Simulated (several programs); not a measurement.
**What each method gives for BaClI (Janus 2H monolayer)**

BaClI (Janus 2H monolayer), relaxed with r2SCAN in the unnamed code, was computed with several methods. The sheet's in-plane cell has a = 4.677 Å, b = 4.677 Å (γ = 120.0°), and its outermost atoms lie 3.73 Å apart along the normal. Around Ba lie 3 Cl at 3.12 Å and 3 I at 3.46 Å; around Cl lie 3 Ba at 3.12 Å; around I lie 3 Ba at 3.46 Å. Spin-unpolarised throughout. Whether this structure exists isn't addressed.

```
CELL_PARAMETERS angstrom
4.67707 0.00000 0.00000
-2.33853 4.05046 0.00000
0.00000 0.00000 32.22040
ATOMIC_POSITIONS crystal
Ba 0.33333 0.66667 0.28550
Cl 0.66667 0.33333 0.33418
I 0.66667 0.33333 0.21831
```
Two periodic directions, a and b.

Gaps and times are for a single point on this cell. Times are rough, from shared hosts (Arm Neoverse V2), and each method has its own mesh and cell size. PM6 (MOPAC), PM7 (MOPAC), GFN2-xTB (tblite) treat a cluster of cells at its zone centre, which samples few k points: where these miss a band edge, the gap comes out too large for that reason alone. Gaps from k meshes are read at a limited set of points (mesh, symmetry points, PBE's band edges), so each method's own least gap may be somewhat smaller. xTB and the PM methods were fitted mostly to molecules, and can miss a solid's gap by electronvolts. Minimal bases can be far off for gaps. Times of the plane-wave rungs are withheld (a dash), since they come from other jobs, hosts and meshes; the meshes of hybrids and Hartree-Fock don't converge their gaps to the digits shown. GLLB-SC's gap includes the derivative discontinuity. d marks a direct gap, i an indirect one (no mark: not told apart), a dash a value that wasn't computed or didn't pass its checks.

```
                          method              kind  gap (eV)  atoms computed  processor time
                     PM7 (MOPAC)    semi-empirical      7.30         cluster               –
                     PM6 (MOPAC)    semi-empirical      3.71         cluster               –
               GFN2-xTB (tblite)     tight binding      3.37         cluster               –
light PBE (260 eV, its own mesh)  light plane-wave    3.74 i               3           4.4 s
          PBE/single zeta (GPAW)       small basis    3.70 i               3               –
                             LDA         semilocal    3.53 i               3               –
                             PBE         semilocal    3.74 i               3               –
                          r2SCAN         semilocal    4.06 i               3               –
                  GLLB-SC (GPAW)   model potential      6.81               3               –
                         PBE+SOC         semilocal    3.44 i               3               –
                           HSE06            hybrid    4.67 i               3               –
                            PBE0            hybrid    5.39 i               3               –
                         r2SCANh            hybrid    4.65 i               3               –
```

Against HSE06 (4.67 eV) the nearest gap at the points sampled is that of r2SCANh (-0.02 eV) and the farthest that of PM7 (MOPAC) (+2.63 eV). HSE06 is only a yardstick of convenience: for gaps this wide it usually falls short of measured ones, so a larger value can be the better one.

Runs without a result: GFN1-xTB (tblite) (single point).

Only the rows marked +SOC include spin-orbit coupling.
